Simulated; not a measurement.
**Lu, fcc: geometry optimisation**

Computed with DFT, revPBE, plane waves (420 eV) with PAW, scalar-relativistic. The PAW files were generated under PBE, with cores re-solved for the functional.

k-point mesh 11×11×11, Fermi-Dirac smearing 0.1 eV, no spin polarisation. Cell and atoms relax.

Starting structure:

```yaml
crystal:
  lattice:
    - [0.0, 2.4523337552, 2.4523337552]
    - [2.4523337552, 0.0, 2.4523337552]
    - [2.4523337552, 2.4523337552, 0.0]
  atoms:
    - { symbol: Lu, position: [0.0, 0.0, 0.0] }
hamiltonian:
  xc: revpbe
  pseudopotentials:
    kind: paw
    paw:
      Lu: "pseudopotentials/Lu.paw"
basis:
  ecutwfc: 420
  fft_grid_basis: typed
kpoints:
  mp_grid: { grid: [11, 11, 11], shift: [0, 0, 0] }
magnetization:
  spin_polarized: false
scf:
  occupations: { method: fermi_dirac, width: 0.1 }
relax:
  max_steps: 60
  f_tol: 0.01
  cell: {}
```

Question: What cell does the relaxation end in?

Answer: Fm-3m with a = 4.942 Å; 30.18 Å³ per atom against 29.50 at the start (2.3 %).

Question: How much energy does the relaxation gain?

Answer: 2.0 meV per atom.

Timing: the revPBE relaxation behind this took 3.6 s of wall time on 2 threads (processor not recorded). The program was a development build.
